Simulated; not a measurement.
## SiTe₂: start and end of a relaxation

The guess for SiTe₂ was made by a generator: sheets of the Te2Ir type stacked in turn (P-3m1, No. 164) (elements of the layers in order: SiTe2 (Te2Ir type), SiTe2 (Te2Ir type)). A sheet's type names the database crystal that the layer was cut from.

start.cif

```cif
data_structure
_symmetry_space_group_name_H-M 'P 1'
_symmetry_Int_Tables_number 1
_cell_length_a 3.5370
_cell_length_b 3.5370
_cell_length_c 11.7060
_cell_angle_alpha 90.000
_cell_angle_beta 90.000
_cell_angle_gamma 120.000
_cell_volume 126.83
loop_
_atom_site_label
_atom_site_type_symbol
_atom_site_fract_x
_atom_site_fract_y
_atom_site_fract_z
_atom_site_occupancy
Si1 Si 0.66667 0.33333 0.75000 1
Si2 Si 0.33333 0.66667 0.25000 1
Te1 Te 0.33333 0.66667 0.85392 1
Te2 Te 0.00000 0.00000 0.64608 1
Te3 Te 0.66667 0.33333 0.14608 1
Te4 Te 0.00000 0.00000 0.35392 1
```

Theory: DFT PBE+D3(BJ), scalar-relativistic, plane waves, PAW. Cutoff 420 eV, Gaussian smearing, Γ-centred meshes. Cell and atoms relax first on a coarse mesh and then on a finer one. In between, the cell is made exact in the group found at 0.06 Å. In metals the finer mesh still leaves noise of several meV/atom or more. The steps can't lower the symmetry of their start. No spin polarisation.

end.cif

```cif
data_structure
_symmetry_space_group_name_H-M 'P 1'
_symmetry_Int_Tables_number 1
_cell_length_a 3.7399
_cell_length_b 3.7399
_cell_length_c 13.7332
_cell_angle_alpha 90.000
_cell_angle_beta 90.000
_cell_angle_gamma 120.000
_cell_volume 166.35
loop_
_atom_site_label
_atom_site_type_symbol
_atom_site_fract_x
_atom_site_fract_y
_atom_site_fract_z
_atom_site_occupancy
Si1 Si 0.66667 0.33333 0.76081 1
Si2 Si 0.33333 0.66667 0.23919 1
Te1 Te 0.33333 0.66667 0.87958 1
Te2 Te 0.00000 0.00000 0.64171 1
Te3 Te 0.66667 0.33333 0.12042 1
Te4 Te 0.00000 0.00000 0.35829 1
```

The symmetry stays P-3m1 (No. 164). The volume per atom grows by 31.2 %, from 21.1 to 27.7 Å³. The shortest distance goes from 2.38 Å (Si–Te) to 2.71 Å (Si–Te). The ratio c/a of the conventional cell changes by a factor of 1.11. The energy falls by about 1.1 eV/atom (the start's value is from the coarse mesh).

| Item | Value |
| --- | --- |
| Volume per atom | 27.7 Å³ |
| Density | 5.7 g/cm³ |
| Formation energy | +0.05 eV/atom |
| Gap on the 12×12×4 mesh of the 6-atom cell | 0 eV (a metal) |

Energies over the elements count from the elements' standard structures at the same level, with no fitted energy shifts. A positive value: parting into the elements would lower its energy.

The last run used Gaussian smearing of 0.10 eV. Spin–orbit coupling, which can matter for Te, is left out. Symmetry constrained the relaxation, so the result can be a saddle point. In all, the 3 runs took 6.7 min on 1 thread of Intel(R) Xeon(R) Processor @ 2.50GHz (Skylake/Cascade Lake), on a shared host.
